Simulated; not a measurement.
All numbers below come from DFT PBE, scalar-relativistic, plane waves, PAW. Settings: cutoff 420 eV, Γ-centred meshes spaced at most about 0.3 Å⁻¹ (2π included), Gaussian smearing. No spin polarisation.

Each guess is relaxed in cell and atoms at zero pressure, on a coarse mesh first where it starts far from rest and then on a converged one. The steps can't lower the symmetry of the start, but it can rise. Energies are static (0 K, no zero-point motion).

Two unrelaxed guesses for HfCl2F2:

Guess 1.

```
CELL_PARAMETERS angstrom
4.07427 -4.12945 0.00000
4.07427 4.12945 0.00000
0.00000 0.00000 3.94502
ATOMIC_POSITIONS crystal
Hf 0.00000 0.00000 0.00000
Cl 0.22600 0.22600 0.50000
Cl 0.77400 0.77400 0.50000
F 0.75000 0.25000 0.00000
F 0.25000 0.75000 0.00000
```

Guess 2.

```
CELL_PARAMETERS angstrom
-2.20689 2.20689 5.00696
2.20689 -2.20689 5.00696
2.20689 2.20689 -5.00696
ATOMIC_POSITIONS crystal
Hf 0.00000 0.00000 0.00000
Cl 0.75000 0.25000 0.50000
Cl 0.25000 0.75000 0.50000
F 0.62815 0.62815 0.00000
F 0.37185 0.37185 0.00000
```

Question: Where do they end, and which end is lower?

Answer: Guess 1 ends lower, by 0.83 eV/atom. Guess 1: Cmmm at 26.5 Å³/atom → Cmmm at 24.5 Å³/atom; Guess 2: I4/mmm at 19.5 Å³/atom → I4/mmm at 18.7 Å³/atom. Counting Cl or F atoms around Hf (for each partner element, those within 1.25 times its shortest distance or 1.15 times the sum of covalent radii, where it is the nearest in units of that sum or under 1.3; a plus sign parts groups by distance over the sum of covalent radii), the end of guess 1 has Hf 6 and the end of guess 2 has Hf 2+8. End of guess 1. Conventional cell: a = 7.627 Å, b = 8.589 Å, c = 3.735 Å. Around Hf lie 2 F at 1.94 Å and 4 Cl at 2.54 Å; Cl is surrounded by 2 Hf at 2.54 Å; F is surrounded by 1 Hf at 1.94 Å. End of guess 2. Conventional cell: a = 5.471 Å, c = 6.253 Å. Hf is surrounded by 2 F at 1.91 Å and 8 Cl at 3.15 Å; Cl is surrounded by 4 F at 2.76 Å, 2 Cl at 3.13 Å and 4 Hf at 3.15 Å; F is surrounded by 1 Hf at 1.91 Å, 1 F at 2.44 Å and 4 Cl at 2.76 Å.

Cells without such a test can be saddle points. Shaken at random and relaxed again, the end of guess 1 came back. Weakly bound directions are ill-defined at this level, which has no dispersion term (Cmmm), and this can change margins and order among such cells. Spin–orbit coupling, which can matter for Hf, is left out.
